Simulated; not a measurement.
This Al3GaO6 structure is the end of a relaxation. The cell was found from a structure generator's guess, not taken from experiment.

Level of theory: DFT PBE, scalar-relativistic, plane waves, PAW. Cutoff 420 eV, Γ-centred mesh, Gaussian smearing, no spin polarisation.

```
Al Ga O
1.0
     6.04727   -1.49130    0.00000
     6.04727    1.49130    0.00000
    -1.35390    0.00000    5.55737
Al Ga O
3 1 6
Direct
  0.65667 0.65667 0.31392
  0.09203 0.09203 0.79711
  0.91273 0.91273 0.20782
  0.34297 0.34297 0.68386
  0.49476 0.49476 0.25759
  0.51030 0.51030 0.74552
  0.16991 0.16991 0.56169
  0.82422 0.82422 0.42287
  0.83878 0.83878 0.90050
  0.15763 0.15763 0.10913
```

Energies over the elements count from the elements' standard structures at the same level (O₂ as a molecule), with no fitted energy shifts.

Question: What space group does it have?

Answer: Cm (No. 8). Conventional cell: a = 12.095 Å, b = 2.983 Å, c = 5.720 Å, β = 103.7°. Around Al on its first site lie 6 O at 1.90–2.04 Å; around Al on its second site lie 4 O at 1.77–1.82 Å; Ga has 6 O at 1.95–2.08 Å; O on its first site is surrounded by 2 Al at 1.78 Å and 1 Al at 1.91 Å; 6 more sites not described.

Question: What is its formation energy per atom?

Answer: −2.669 eV/atom. It lies below the elements, which doesn't yet make it stable against other compounds or structures.

Question: Is it a metal?

Answer: No, the gap on the 8×8×4 mesh is 3.69 eV.

The last run used an 8×8×4 mesh (in the run's order of axes) for its 10-atom cell and Gaussian smearing of 0.02 eV. Kohn–Sham gaps at this level usually fall short of measured ones. A later test with randomly moved atoms came back to the same energy, though modes that don't fit the test's cell weren't probed.

Wall time of the runs with 10 atoms in the input, where recorded: PBE single point, 4.4 s; PBE cell relaxation (2 runs), 20 to 45 s each. They ran on 4 threads of Arm Neoverse V2. Launch command: `dft run input.yaml --threads 4 --pin off --max-ram 8192MiB --backend cpu --events-out ev --progress --plain --runs-dir out`. The times give a sense of scale, and aren't a controlled comparison. The hosts were shared, so the times are rough. The program was a development build.
